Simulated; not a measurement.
Theory: DFT PBE, scalar-relativistic, plane waves, PAW. Settings of the last relaxation (6-atom cell): 420 eV, 12×12×4 k points, Gaussian smearing of 0.02 eV, no spin polarisation.

Formation energies are uncorrected and refer to the elements' standard structures at the same level.

Question: Give a relaxed trial structure of a hexagonal semiconductor made of S and Zn, with a gap near 1.4 eV, a formation energy near −0.63 eV/atom and a density near 4.44 g/cm³, in a cell of 6 atoms. Its symmetry should be P6_422 (No. 181).

Answer: ZnS, space group P6_422 (No. 181). Zn is surrounded by 4 S at 2.39 Å; S has 4 Zn at 2.39 Å.

```xyz
6
Lattice="3.8035 0.0000 0.0000 -1.9017 3.2939 0.0000 0.0000 0.0000 8.7334" Properties=species:S:1:pos:R:3 pbc="T T T"
Zn   -0.9509    1.6470    2.9111
Zn    1.9017    0.0000    0.0000
Zn    0.9509    1.6470    5.8223
S     0.9509    1.6470    1.4556
S    -0.9509    1.6470    7.2779
S     1.9017    0.0000    4.3667
```

- Volume per atom: 18.24 Å³
- Density: 4.44 g/cm³
- Formation energy: −0.634 eV/atom
- Gap on the 12×12×4 mesh of the 6-atom cell: 1.42 eV

It was reached by relaxing an invented guess, and it needn't be the stable form of this composition. The answer needn't be unique; the calculation gave this one.

Kohn–Sham gaps at this level usually fall short of measured ones. The reference form of S is held partly by dispersion forces, which this level lacks. A later test with randomly moved atoms came back to the same energy, though modes that don't fit the test's cell weren't probed.

Wall time of the runs with 6 atoms in the input, where recorded: PBE single point, 2.9 s; PBE cell relaxation (2 runs), 21 to 63 s each. They ran on one thread of Arm Neoverse V2. Launch command: `dft run input.yaml --threads 1 --pin off --max-ram 2560MiB --backend cpu --events-out ev --progress --plain --runs-dir out`. This isn't a like-for-like benchmark. The hosts were shared with other jobs. The program was a development build.
